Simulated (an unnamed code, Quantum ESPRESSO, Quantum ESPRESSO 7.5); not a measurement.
# The work function of Au(100), 5 layers, one monolayer of Sn on top sites, level by level

How much energy does it take to lift an electron out of Au(100), 5 layers, one monolayer of Sn on top sites, and how far do the settings matter?

Method: plane-wave DFT, PBE, GBRV ultrasoft pseudopotentials (geometry and cross-check by the unnamed code with PAW datasets; geometry under PBE), in Quantum ESPRESSO 7.5.

## Step 1: Set-up

The cell holds 6 atoms: 5 Au and 1 Sn. Its edges and angles: a = 2.885 Å, b = 2.885 Å, c = 27.160 Å, α = 90.0°, β = 90.0°, γ = 90.0°. It derives from Au. Vacuum lies along c.

## Step 2: Relaxation with the unnamed code

The geometry comes first, from a plane-wave PAW code, so that the later runs on this slab share one structure.

input.yaml

```yaml
crystal:
  lattice:
    - [2.8849956672, 0.0, 0.0]
    - [0.0, 2.8849956672, 0.0]
    - [0.0, 0.0, 27.16]
  atoms:
    - { symbol: Au, position: [0.0, 0.0, 0.3055964654] }
    - { symbol: Au, position: [0.5, 0.5, 0.3807069219] }
    - { symbol: Au, position: [0.0, 0.0, 0.4558173785] }
    - { symbol: Au, position: [0.5, 0.5, 0.5309278351] }
    - { symbol: Au, position: [0.0, 0.0, 0.6060382916] }
    - { symbol: Sn, position: [0.0, 0.0, 0.7072901325] }
kpoints:
  mp_grid: { grid: [8, 8, 1] }
hamiltonian:
  xc: pbe
scf:
  occupations: { method: fermi_dirac, width: 0.1 }
  convergence: { dr2_threshold: 1.0e-08 }
efield:
  axis: 3
  dipole_correction: true
  ramp_position: 0.97
  ramp_width: 0.04
relax:
  f_tol: 0.01
  constraints: [{ sites: [0, 1, 2] }]
output:
  write_potential: true
  write_density: true
  volumetric_format: npy
```

Run with:

```sh
dft run input.yaml --threads 4 --pin off --max-ram 8192MiB --backend cpu --events-out ev --progress --plain --runs-dir out
```

Numbers of over 12 decimals in the logs are rounded to 6 here.

What it wrote:

```text
Engine: dft, aarch64-unknown-linux-gnu
Pseudopotentials: kind: paw
Pseudopotential: Au, paw, valence charge 19, recommended cutoff 420 eV (normal), Au.paw
Pseudopotential: Sn, paw, valence charge 14, recommended cutoff 420 eV (normal), Sn.paw
Functional definition: PBE
  parameter kappa = 0.804
  parameter beta = 0.066725
  exchange = pbe_x(kappa = kappa, mu = beta*pi^2/3)
  correlation = pbe_c(beta = beta)
Crystal: 6 atoms, lattice volume = 226.058 Å³
Basis set: ecut = 420 eV, 4407 PW (Γ), exchange–correlation on 40×40×384 points (8 copies of the dense FFT grid, shifted against one another)
Bands: 66, of which v1, the nominal top of the filled ones, is band 55 counted from 1 (54 counted from 0)
Symmetry: 8 space group operations
Space group: P4mm (ITA 99), of the structure as read, at distance tolerance 6.1e-5 Å
k-points: 15 of 64
Non-local potential: Au, projectors of the file, l = 0: 3, l = 1: 2, l = 2: 2, l = 3: 1
Non-local potential: Sn, projectors of the file, l = 0: 2, l = 1: 2, l = 2: 2, l = 3: 2
PAW form: soft (Blöchl's): semilocal exchange-correlation on the pseudo side does not see the compensation charge
PAW one-centre angular grid: Au, 590 points (default); XC on 64 Gauss nodes
PAW one-centre angular grid: Sn, 590 points (default); XC on 64 Gauss nodes
Initial density: superposition of atomic densities (neutral atoms: chi_scale 0, normalization atom), corrected by the library's trained network
Initial wavefunctions: pseudopotential atomic-orbital guess
Functional: x = pbe(κ = 0.804, μ = 0.219515), c = pbe(β = 0.066725)
SCF iter   1: F=—  HF=-71770.080575 eV  |F-HF|=—  |Δ(HF+E_count)|=         —  Δρ=3.83e-3  dr2=7.93e-1  ethr=1.77e-3  p=0.035 e·Å  D=2.83e-2 V/Å  ΔV_dip=-0.77 eV  dr2_dipole=2.99e-3  V_vac-E_F(+/−)=3.79/4.56 eV  ⟨swp⟩=8.5  Hψ=4220  notcnv=0  defer=16
efield: sawtooth ramp at fractional position 0.9700 (set: `efield.ramp_position`, or a place that a band, a saddle search or an elastic batch's reference lends), width 0.0400; the density the first Hamiltonian is built on has a dipole p = 0.035 e·Å; the dipole correction subtracts the counter field D = 2.83e-2 V/Å, which shifts the + side's vacuum level by -0.77 eV against the − side's; the planar-averaged density in the ramp window peaks in size at 6.5e-5 e/Å³
preconditioner: auto → LDOS  [metal: Δε(μ)=0.014 eV  Ē_g=11.258 eV  σ=0.100 eV  W_gap=0.04  n_scr=56 (ndim 8)  ℏωp=20.5 eV  f_vac=0.475  D(μ)=2.73/eV (n_scr^D=12)  β→1.0]
SCF iter   2: F=—  HF=-71770.048015 eV  |F-HF|=—  |Δ(HF+E_count)|=   3.26e-2  Δρ=1.80e-3  dr2=1.47e-2  ethr=7.28e-4  p=0.059 e·Å  D=4.73e-2 V/Å  ΔV_dip=-1.28 eV  dr2_dipole=1.26e-4  V_vac-E_F(+/−)=3.80/5.08 eV  ⟨swp⟩=2.1  Hψ=1231  notcnv=0  defer=41
SCF iter   3: F=—  HF=-71770.049555 eV  |F-HF|=—  |Δ(HF+E_count)|=   1.54e-3  Δρ=1.42e-3  dr2=1.30e-2  ethr=1.35e-5  p=0.052 e·Å  D=4.14e-2 V/Å  ΔV_dip=-1.12 eV  dr2_dipole=8.15e-5  V_vac-E_F(+/−)=3.82/4.94 eV  ⟨swp⟩=3.4  Hψ=2097  notcnv=0  defer=41
SCF iter   4: F=—  HF=-71770.047344 eV  |F-HF|=—  |Δ(HF+E_count)|=   2.21e-3  Δρ=3.94e-4  dr2=6.51e-4  ethr=1.19e-5  p=0.056 e·Å  D=4.47e-2 V/Å  ΔV_dip=-1.21 eV  dr2_dipole=1.60e-5  V_vac-E_F(+/−)=3.82/5.03 eV  ⟨swp⟩=2.0  Hψ=1524  notcnv=0  defer=41
SCF iter   5: F=—  HF=-71770.047189 eV  |F-HF|=—  |Δ(HF+E_count)|=   1.54e-4  Δρ=5.52e-5  dr2=1.39e-5  ethr=5.97e-7  p=0.055 e·Å  D=4.42e-2 V/Å  ΔV_dip=-1.20 eV  dr2_dipole=2.98e-7  V_vac-E_F(+/−)=3.82/5.02 eV  ⟨swp⟩=2.7  Hψ=1597  notcnv=0  defer=41
SCF iter   6: F=—  HF=-71770.047190 eV  |F-HF|=—  |Δ(HF+E_count)|=   1.10e-6  Δρ=1.63e-5  dr2=1.06e-6  ethr=1.28e-8  p=0.055 e·Å  D=4.43e-2 V/Å  ΔV_dip=-1.20 eV  dr2_dipole=3.87e-12  V_vac-E_F(+/−)=3.82/5.02 eV  ⟨swp⟩=2.6  Hψ=1541  notcnv=0  defer=41
SCF iter   7: F=—  HF=-71770.047165 eV  |F-HF|=—  |Δ(HF+E_count)|=   2.50e-5  Δρ=5.95e-6  dr2=9.55e-8  ethr=9.72e-10  p=0.055 e·Å  D=4.43e-2 V/Å  ΔV_dip=-1.20 eV  dr2_dipole=4.34e-9  V_vac-E_F(+/−)=3.82/5.02 eV  ⟨swp⟩=2.1  Hψ=1518  notcnv=0  defer=40
SCF iter   8: F=—  HF=-71770.047165 eV  |F-HF|=—  |Δ(HF+E_count)|=   9.00e-8  Δρ=2.16e-6  dr2=1.05e-8  ethr=9.17e-12  p=0.055 e·Å  D=4.42e-2 V/Å  ΔV_dip=-1.20 eV  dr2_dipole=3.25e-10  V_vac-E_F(+/−)=3.82/5.02 eV  ⟨swp⟩=10.9  Hψ=7150  notcnv=0
SCF iter   9: F=-71770.047165 eV  HF=-71770.047165 eV  |F-HF|=6.26e-10  |Δ(HF+E_count)|=   2.38e-8  Δρ=7.24e-7  dr2=2.02e-9  ethr=9.17e-12  p=0.055 e·Å  D=4.42e-2 V/Å  ΔV_dip=-1.20 eV  dr2_dipole=6.51e-11  V_vac-E_F(+/−)=3.82/5.02 eV  ⟨swp⟩=9.5  Hψ=6375  notcnv=0
SCF 1 converged in 9 iterations: F = -71770.047165 eV  dr2 = 2.02e-9
  greatest PAW one-centre occupation: 1.000 electrons in one spin orbital (limit 2), on the Au atom at site 4 (counted from 0), in its partial waves of l = 0
relax step   1: F+E_penalty+E_count = -71770.04716546 eV  Δ(F+E_penalty+E_count) = +0.000e0 eV  max|allowed force component| = 5.389e-1 eV/Å  Δτ_max = 0.0000 Å  (9 SCF iters, accepted)
Initial density: handed on by an earlier stage of this run
Initial wavefunctions: those handed on with the density
iter 1 solved again at ethr=8.76e-5 eV; its pass at ethr=3.10e-3 eV (dr2=9.55e-2 eV) is discarded
SCF iter   1: F=—  HF=-71770.123514 eV  |F-HF|=—  |Δ(HF+E_count)|=         —  Δρ=6.64e-3  dr2=9.28e-2  ethr=8.76e-5  p=0.055 e·Å  D=4.42e-2 V/Å  ΔV_dip=-1.20 eV  dr2_dipole=7.74e-4  V_vac-E_F(+/−)=3.85/5.05 eV  ⟨swp⟩=1.9  Hψ=4086  notcnv=0  defer=41
efield: sawtooth ramp at fractional position 0.9700 (set: `efield.ramp_position`, or a place that a band, a saddle search or an elastic batch's reference lends), width 0.0400; the density the first Hamiltonian is built on has a dipole p = 0.055 e·Å; the dipole correction subtracts the counter field D = 4.42e-2 V/Å, which shifts the + side's vacuum level by -1.20 eV against the − side's; the planar-averaged density in the ramp window peaks in size at 8.2e-6 e/Å³
preconditioner: auto → LDOS  [metal: Δε(μ)=0.083 eV  Ē_g=11.324 eV  σ=0.100 eV  W_gap=0.20  n_scr=56 (ndim 8)  ℏωp=20.5 eV  f_vac=0.469  D(μ)=2.59/eV (n_scr^D=12)  β→1.0]
SCF iter   2: F=—  HF=-71770.123654 eV  |F-HF|=—  |Δ(HF+E_count)|=   1.39e-4  Δρ=3.59e-3  dr2=8.86e-2  ethr=8.52e-5  p=0.052 e·Å  D=4.20e-2 V/Å  ΔV_dip=-1.14 eV  dr2_dipole=3.00e-3  V_vac-E_F(+/−)=3.89/5.03 eV  ⟨swp⟩=2.0  Hψ=1809  notcnv=0  defer=41
SCF iter   3: F=—  HF=-71770.105733 eV  |F-HF|=—  |Δ(HF+E_count)|=   1.79e-2  Δρ=9.10e-4  dr2=4.15e-3  ethr=8.13e-5  p=0.056 e·Å  D=4.46e-2 V/Å  ΔV_dip=-1.21 eV  dr2_dipole=1.24e-3  V_vac-E_F(+/−)=3.82/5.03 eV  ⟨swp⟩=2.0  Hψ=1806  notcnv=0  defer=41
[...]
preconditioner: auto → LDOS  [metal: Δε(μ)=0.020 eV  Ē_g=11.272 eV  σ=0.100 eV  W_gap=0.05  n_scr=56 (ndim 8)  ℏωp=20.5 eV  f_vac=0.465  D(μ)=2.69/eV (n_scr^D=12)  β→1.0]
SCF iter   2: F=—  HF=-71770.126149 eV  |F-HF|=—  |Δ(HF+E_count)|=   1.65e-3  Δρ=2.58e-3  dr2=4.32e-2  ethr=3.63e-5  p=0.054 e·Å  D=4.30e-2 V/Å  ΔV_dip=-1.17 eV  dr2_dipole=1.44e-3  V_vac-E_F(+/−)=3.85/5.02 eV  ⟨swp⟩=2.3  Hψ=1974  notcnv=0  defer=43
SCF iter   3: F=—  HF=-71770.117658 eV  |F-HF|=—  |Δ(HF+E_count)|=   8.49e-3  Δρ=5.18e-4  dr2=1.21e-3  ethr=3.63e-5  p=0.056 e·Å  D=4.49e-2 V/Å  ΔV_dip=-1.22 eV  dr2_dipole=4.56e-4  V_vac-E_F(+/−)=3.81/5.03 eV  ⟨swp⟩=2.0  Hψ=1593  notcnv=0  defer=43
SCF iter   4: F=—  HF=-71770.117518 eV  |F-HF|=—  |Δ(HF+E_count)|=   1.41e-4  Δρ=1.68e-4  dr2=2.24e-4  ethr=1.11e-6  p=0.056 e·Å  D=4.49e-2 V/Å  ΔV_dip=-1.22 eV  dr2_dipole=4.90e-5  V_vac-E_F(+/−)=3.80/5.02 eV  ⟨swp⟩=2.9  Hψ=1612  notcnv=0  defer=43
SCF iter   5: F=—  HF=-71770.117505 eV  |F-HF|=—  |Δ(HF+E_count)|=   1.23e-5  Δρ=7.14e-5  dr2=4.22e-5  ethr=2.06e-7  p=0.056 e·Å  D=4.50e-2 V/Å  ΔV_dip=-1.22 eV  dr2_dipole=9.08e-6  V_vac-E_F(+/−)=3.80/5.02 eV  ⟨swp⟩=2.0  Hψ=1292  notcnv=0  defer=43
SCF iter   6: F=—  HF=-71770.117464 eV  |F-HF|=—  |Δ(HF+E_count)|=   4.11e-5  Δρ=1.54e-5  dr2=1.90e-6  ethr=3.87e-8  p=0.056 e·Å  D=4.51e-2 V/Å  ΔV_dip=-1.22 eV  dr2_dipole=6.95e-7  V_vac-E_F(+/−)=3.80/5.02 eV  ⟨swp⟩=2.0  Hψ=1411  notcnv=0  defer=43
SCF iter   7: F=—  HF=-71770.117445 eV  |F-HF|=—  |Δ(HF+E_count)|=   1.94e-5  Δρ=4.15e-6  dr2=1.01e-7  ethr=1.75e-9  p=0.056 e·Å  D=4.51e-2 V/Å  ΔV_dip=-1.22 eV  dr2_dipole=9.40e-9  V_vac-E_F(+/−)=3.80/5.02 eV  ⟨swp⟩=2.1  Hψ=1431  notcnv=0  defer=43
SCF iter   8: F=-71770.117445 eV  HF=-71770.117445 eV  |F-HF|=3.39e-9  |Δ(HF+E_count)|=   2.37e-8  Δρ=9.31e-7  dr2=5.53e-9  ethr=9.17e-12  p=0.056 e·Å  D=4.51e-2 V/Å  ΔV_dip=-1.23 eV  dr2_dipole=8.51e-15  V_vac-E_F(+/−)=3.80/5.02 eV  ⟨swp⟩=8.2  Hψ=7101  notcnv=0
SCF 3 converged in 8 iterations: F = -71770.117445 eV  dr2 = 5.53e-9
relax step   3: F+E_penalty+E_count = -71770.11744498 eV  Δ(F+E_penalty+E_count) = -1.237e-2 eV  max|allowed force component| = 5.890e-2 eV/Å  Δτ_max = 0.1272 Å  (8 SCF iters, accepted)
SCF iter   1: F=—  HF=-71770.118089 eV  |F-HF|=—  |Δ(HF+E_count)|=         —  Δρ=3.36e-4  dr2=3.31e-4  ethr=3.23e-6  p=0.056 e·Å  D=4.51e-2 V/Å  ΔV_dip=-1.23 eV  dr2_dipole=2.08e-5  V_vac-E_F(+/−)=3.80/5.02 eV  ⟨swp⟩=3.2  Hψ=2194  notcnv=0  defer=47
efield: sawtooth ramp at fractional position 0.9700 (set: `efield.ramp_position`, or a place that a band, a saddle search or an elastic batch's reference lends), width 0.0400; the density the first Hamiltonian is built on has a dipole p = 0.056 e·Å; the dipole correction subtracts the counter field D = 4.51e-2 V/Å, which shifts the + side's vacuum level by -1.23 eV against the − side's; the planar-averaged density in the ramp window peaks in size at 9.1e-6 e/Å³
preconditioner: auto → LDOS  [metal: Δε(μ)=0.013 eV  Ē_g=11.283 eV  σ=0.100 eV  W_gap=0.03  n_scr=56 (ndim 8)  ℏωp=20.5 eV  f_vac=0.465  D(μ)=2.74/eV (n_scr^D=12)  β→1.0]
SCF iter   2: F=—  HF=-71770.118076 eV  |F-HF|=—  |Δ(HF+E_count)|=   1.29e-5  Δρ=2.09e-4  dr2=2.12e-4  ethr=3.04e-7  p=0.056 e·Å  D=4.51e-2 V/Å  ΔV_dip=-1.22 eV  dr2_dipole=1.69e-5  V_vac-E_F(+/−)=3.80/5.03 eV  ⟨swp⟩=2.1  Hψ=1745  notcnv=0  defer=47
SCF iter   3: F=—  HF=-71770.118038 eV  |F-HF|=—  |Δ(HF+E_count)|=   3.78e-5  Δρ=4.74e-5  dr2=1.11e-5  ethr=1.94e-7  p=0.056 e·Å  D=4.50e-2 V/Å  ΔV_dip=-1.22 eV  dr2_dipole=1.32e-9  V_vac-E_F(+/−)=3.80/5.03 eV  ⟨swp⟩=2.0  Hψ=1531  notcnv=0  defer=47
SCF iter   4: F=—  HF=-71770.118003 eV  |F-HF|=—  |Δ(HF+E_count)|=   3.57e-5  Δρ=1.15e-5  dr2=3.68e-7  ethr=1.02e-8  p=0.056 e·Å  D=4.50e-2 V/Å  ΔV_dip=-1.22 eV  dr2_dipole=1.55e-8  V_vac-E_F(+/−)=3.80/5.03 eV  ⟨swp⟩=3.1  Hψ=1718  notcnv=0  defer=47
SCF iter   5: F=—  HF=-71770.117989 eV  |F-HF|=—  |Δ(HF+E_count)|=   1.41e-5  Δρ=3.68e-6  dr2=3.82e-8  ethr=3.38e-10  p=0.056 e·Å  D=4.50e-2 V/Å  ΔV_dip=-1.22 eV  dr2_dipole=9.82e-9  V_vac-E_F(+/−)=3.80/5.03 eV  ⟨swp⟩=2.2  Hψ=1461  notcnv=0  defer=47
SCF iter   6: F=-71770.117989 eV  HF=-71770.117989 eV  |F-HF|=4.51e-10  |Δ(HF+E_count)|=   7.43e-8  Δρ=1.22e-6  dr2=8.33e-9  ethr=9.17e-12  p=0.056 e·Å  D=4.50e-2 V/Å  ΔV_dip=-1.22 eV  dr2_dipole=1.04e-9  V_vac-E_F(+/−)=3.80/5.03 eV  ⟨swp⟩=10.3  Hψ=6888  notcnv=0
SCF 4 converged in 6 iterations: F = -71770.117989 eV  dr2 = 8.33e-9
relax step   4: F+E_penalty+E_count = -71770.11798877 eV  Δ(F+E_penalty+E_count) = -5.438e-4 eV  max|allowed force component| = 8.799e-3 eV/Å  Δτ_max = 0.0101 Å  (6 SCF iters, accepted)
NSCF: frozen V_eff on 15 k-points
the band table was solved once a step of the walk had ended and its energy, with any forces and stress, was formed, with the checks that follow a solve (5237 applications of the Hamiltonian). They found nothing against the state; the energy, forces and stress were not computed again (output.eigenvalues in the input reference)
SCF converged after 6 iterations
Free energy (F): -71770.117989 eV
Harris-Foulkes:  -71770.117989 eV  (|F-HF|=4.51e-10)
Internal energy: -71770.032639 eV  (E = F + TS)
E sigma→0 (E₀):  -71770.075314 eV
Entropy (-TS):   -0.085350 eV (-14.225 meV/atom)
Fermi energy:    6.789754 eV
Dipole field:    D = 0.044955 V/Å  (p = 0.056161 e·Å, saw-weighted, corrected)
Work function:   Φ+ = 3.8035 eV   Φ− = 5.0244 eV
Levels:          The Fermi level and band energies are counted from a zero that moves with the ramp; work functions are not
--- Per-component energies (eV) ---
  E_band       = -2473.446743
  E_kinetic    = 3209.490251
  E_local      = -177296.442986  (includes V_loc(G=0)·N_el)
  E_nonlocal   = 338.976569
  E_hartree    = 87454.454505
  E_xc         = -1521.087504
  E_vxc        = -1470.033354  (∫ρ·V_xc dr)
  E_paw        = -52670.342669  (= ΣΔE_a)
  E_vpaw       = -2164.089258  (= ΣTr[D̂ρ^β])
  E_aug_tail   = 0.007228  (compensation charges beyond the density's cutoff)
  E_efield     = 0.001262  (sawtooth field / dipole correction)
  E_vefield    = -0.257645  (∫n·V_field dr)
  E_ewald      = 68714.910704
  E_smearing   = -0.085350  (= −TS)
  E_closure    = 0.000000  (closes the sum)
  Σ components = -71770.117989   (vs F -71770.117989, Δ=0.00e0)
--- Forces (eV/Å), atoms counted from 1 ---
  atom   1  Au    -0.00000000     0.00000000    -0.37068416
  atom   2  Au    -0.00000000     0.00000000    -0.09761759
  atom   3  Au     0.00000000     0.00000000     0.47276984
  atom   4  Au    -0.00000000     0.00000000    -0.00879856
  atom   5  Au    -0.00000000     0.00000000    -0.00254988
  atom   6  Sn     0.00000000     0.00000000     0.00683807
  max |Σ_I F_I| component: 4.23e-5 eV/Å
--- Band table (eV; the first three rows and the last of 15) ---
  k-point 0: bands = [... 51 lower, 4.5766, 4.8328, 4.9215, 4.9215, 5.0518, 7.2978, 8.9809, 10.6714, ... 7 higher]
  k-point 1: bands = [... 51 lower, 4.5161, 4.6795, 4.7081, 4.9599, 6.0041, 7.9882, 9.4449, 10.9277, ... 7 higher]
  k-point 2: bands = [... 51 lower, 4.3993, 4.7083, 4.8783, 5.4636, 7.2164, 8.0356, 9.1678, 10.7963, ... 7 higher]
  k-point 14: bands = [... 51 lower, 5.7600, 5.7600, 8.7425, 8.7425, 10.3080, 10.4330, 10.4330, 10.9631, ... 7 higher]
--- Relaxed structure (4 steps of the walk, 4 accepted, 0 SCFs on fresh bases) ---
  F+E_penalty+E_count = -71770.11798877 eV   max|allowed force component| = 8.799e-3 eV/Å
  atoms:
    - { symbol: Au, position: [0.0, 0.0, 0.305596] }
    - { symbol: Au, position: [0.5, 0.5, 0.3807069219] }
    - { symbol: Au, position: [0.0, 0.0, 0.4558173785] }
    - { symbol: Au, position: [0.5, 0.5, 0.535263] }
    - { symbol: Au, position: [0, 0.0, 0.616230] }
    - { symbol: Sn, position: [0, 0.0, 0.717459] }
```

Elapsed: 17 s, on 4 threads of Arm Neoverse V2, shared host; peak memory 0.69 GiB.

Relaxation path:

```csv
step,energy less that of the first step (eV),largest force component (eV/Å)
1,0.0000,0.5389
2,-0.0579,0.2251
3,-0.0703,0.0589
4,-0.0708,0.0088
```

Forces are held to the 8 operations that the run works with; a distortion that breaks them can't arise in this run.

The atoms that moved most (Å):

```csv
atom,dx,dy,dz,length
Au5,0.000,0.000,0.277,0.277
Sn6,0.000,0.000,0.276,0.276
Au4,0.000,0.000,0.118,0.118
```

The relaxed structure:

```xyz
6
Lattice="2.8850 0.0000 0.0000 0.0000 2.8850 0.0000 0.0000 0.0000 27.1600" Properties=species:S:1:pos:R:3
Au    0.0000    0.0000    8.3000
Au    1.4425    1.4425   10.3400
Au    0.0000    0.0000   12.3800
Au    1.4425    1.4425   14.5377
Au    0.0000    0.0000   16.7368
Sn    0.0000    0.0000   19.4862
```

The relaxation lowers the energy by 12 meV an atom. Held were the atoms numbered 1, 2 and 3; the forces quoted are those on the free ones.

Numbers from this step:

- free energy: -71770.1180 eV
- energy at zero smearing: -71770.0753 eV
- smearing term TS: 0.08535 eV
- Fermi energy: 6.790 eV
- symmetry operations: 8
- work function of the upper face: 3.803 eV
- work function of the lower face: 5.024 eV
- dipole along the normal: 0.05616 e·Å

(Part 1 of 6 ends here.)

[Logs are printed without paths, hosts, clocks, repeated set-up lines and the standing remarks that a program may print on its own settings, such as how far it seeks lower states.]

[Hosts, paths, dates, database ids (printed as entryN), source tags and the programs' standing remarks are cut or masked in the printed files.]

[Maps of the electrostatic potential energy from the unnamed code leave out the sawtooth potential of an applied field or a dipole correction, so their vacuum need not be flat; planar profiles and work functions include it.]
